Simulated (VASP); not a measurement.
# A VASP 6.6.1 single-point calculation on YN

INCAR

```
IBRION = -1
LASPH = .TRUE.
LREAL = .FALSE.
SIGMA = 0.02
EDIFF = 1E-7
ISMEAR = -1
LCHARG = .FALSE.
PREC = Accurate
LWAVE = .FALSE.
NBANDS = 15
NELM = 97
ISIF = 2
NSW = 0
ENCUT = 520
GGA = PE
```

KPOINTS

```
KPOINTS created by Atomic Simulation Environment
0
Gamma
15 15 15
0 0 0
```

POSCAR

```
Y  N
 1.0000000000000000
     0.0240291334000000    2.4475967945999999    2.4475967945999999
     2.4475967945999999    0.0240291334000000    2.4475967945999999
     2.4475967945999999    2.4475967945999999    0.0240291334000000
 Y   N
   1   1
Cartesian
  0.0000000000000000  0.0000000000000000  0.0000000000000000
  2.4596113612999999  2.4596113612999999  2.4596113612999999
```

The recommended PBE PAW datasets give the neutral cell 16 valence electrons.

Command

```
mpirun -np 1 vasp_std
```

OSZICAR

```
N       E                     dE             d eps       ncg     rms          rms(c)
DAV:   1     0.535360806050E+02    0.53536E+02   -0.84278E+03 10336   0.108E+03
DAV:   2    -0.189688481898E+02   -0.72505E+02   -0.66125E+02 13959   0.232E+02
DAV:   3    -0.218641850468E+02   -0.28953E+01   -0.28790E+01 13172   0.395E+01
DAV:   4    -0.219118051897E+02   -0.47620E-01   -0.47600E-01 12290   0.498E+00
DAV:   5    -0.219125584894E+02   -0.75330E-03   -0.75329E-03 12814   0.531E-01    0.317E+01
DAV:   6    -0.184743060790E+02    0.34383E+01   -0.87870E+00 11391   0.248E+01    0.337E+01
DAV:   7    -0.182464133578E+02    0.22789E+00   -0.54212E-01 13269   0.649E+00    0.242E+01
DAV:   8    -0.182422308215E+02    0.41825E-02   -0.24998E-01 15703   0.442E+00    0.995E+00
DAV:   9    -0.182189954393E+02    0.23235E-01   -0.36962E-02 14331   0.195E+00    0.179E+00
DAV:  10    -0.182195288030E+02   -0.53336E-03   -0.37958E-03 11301   0.543E-01    0.424E-01
DAV:  11    -0.182195530776E+02   -0.24275E-04   -0.21413E-04 13440   0.128E-01    0.266E-01
DAV:  12    -0.182195472900E+02    0.57876E-05   -0.18295E-05 13270   0.368E-02    0.680E-02
DAV:  13    -0.182195480417E+02   -0.75162E-06   -0.12644E-06 11020   0.111E-02    0.680E-03
DAV:  14    -0.182195481147E+02   -0.73004E-07   -0.10572E-07  9946   0.280E-03
   1 F= -.18219548E+02 E0= -.18219545E+02  d E =-.630739E-05
```

From OUTCAR

```
k-points           NKPTS =    344   k-points in BZ     NKDIM =    344   number of bands    NBANDS=     15

   NELECT =      16.0000    total number of electrons

   dimension x,y,z NGX =    28 NGY =   28 NGZ =   28
   dimension x,y,z NGXF=    56 NGYF=   56 NGZF=   56

  energy-cutoff  :      520.00
  volume of cell :       28.89
      direct lattice vectors                 reciprocal lattice vectors
     0.024029133  2.447596795  2.447596795    -0.207315182  0.205299665  0.205299665
     2.447596795  0.024029133  2.447596795     0.205299665 -0.207315182  0.205299665
     2.447596795  2.447596795  0.024029133     0.205299665  0.205299665 -0.207315182

 k-points in reciprocal lattice and weights: KPOINTS created by Atomic Simulation Env
   0.00000000  0.00000000  0.00000000       0.000
   0.06666667  0.00000000  0.00000000       0.002
   0.13333333  0.00000000 -0.00000000       0.002
   0.20000000 -0.00000000 -0.00000000       0.002
   0.26666667  0.00000000 -0.00000000       0.002
   0.33333333  0.00000000 -0.00000000       0.002
   0.40000000  0.00000000 -0.00000000       0.002
   0.46666667 -0.00000000 -0.00000000       0.002
   ...

 E-fermi :   4.3147

 k-point     1 :       0.0000    0.0000    0.0000
  band No.  band energies     occupation
      1     -36.5650      2.00000
      2     -16.2046      2.00000
      3     -16.1955      2.00000
      4     -16.1955      2.00000
      5      -8.7240      2.00000
      6       4.1760      1.99806
      7       4.2402      1.95276
      8       4.2402      1.95276
      9       7.2444      0.00000
     10       7.4378      0.00000
     11       7.4378      0.00000
     12       8.4843      0.00000
     13       9.3875      0.00000
     14       9.3875      0.00000
     15      15.0912      0.00000

 k-point     2 :       0.0667    0.0000    0.0000
  band No.  band energies     occupation
      1     -36.5596      2.00000
      2     -16.2562      2.00000
      3     -16.2071      2.00000
      4     -16.1997      2.00000
      5      -8.6420      2.00000
      6       3.9275      2.00000
      7       4.0186      2.00000
      8       4.0781      1.99999
      9       7.3464      0.00000
     10       7.4819      0.00000
     11       7.5499      0.00000
     12       8.7603      0.00000
     13       9.6258      0.00000
     14       9.6261      0.00000
     15      15.3982      0.00000

 k-point     3 :       0.1333    0.0000   -0.0000
  band No.  band energies     occupation
      1     -36.5441      2.00000
      2     -16.4191      2.00000
      3     -16.2173      2.00000
      4     -16.2116      2.00000
      5      -8.4141      2.00000
      6       3.2249      2.00000
      7       3.6080      2.00000
      8       3.6823      2.00000
      9       7.5054      0.00000
     10       7.7147      0.00000
     11       7.8652      0.00000
     12       9.4481      0.00000
     13      10.2592      0.00000
     14      10.2622      0.00000
     15      16.2328      0.00000

 ...

  Total        0.6070947      0.6070947      0.6070947     -0.2277006     -0.2277006     -0.2277006
  in kB       33.6635773     33.6635773     33.6635773    -12.6260650    -12.6260650    -12.6260650
  external PRESSURE =      33.6635773 kB  Pullay stress =       0.0000000 kB

 POSITION                                       TOTAL-FORCE (eV/Angst)
 -----------------------------------------------------------------------------------
      0.00000      0.00000      0.00000         0.000000      0.000000     -0.000000
      2.45961      2.45961      2.45961        -0.000000     -0.000000      0.000000
 -----------------------------------------------------------------------------------
    total drift:                                0.000000      0.000000      0.000000

  FREE ENERGIE OF THE ION-ELECTRON SYSTEM (eV)
  ---------------------------------------------------
  free  energy   TOTEN  =       -18.2195481147 eV

  energy  without entropy=      -18.2195418073  energy(sigma->0) =      -18.21954496
```

It converged. Results: gap between bands v and c on the k mesh 0.17 eV; least direct gap on the k mesh 0.55 eV; pressure 3.4 GPa. Band v is the last that the valence electrons fill when counted band by band, and c is the next.

On sound settings PBE gives a gap of 0.15 eV on its mesh and a pressure of 3.4 GPa for the intended cell.

The run took about 2.7 min on one core of a shared host (Intel Xeon Platinum 8488C) and held 0.31 GiB at most.
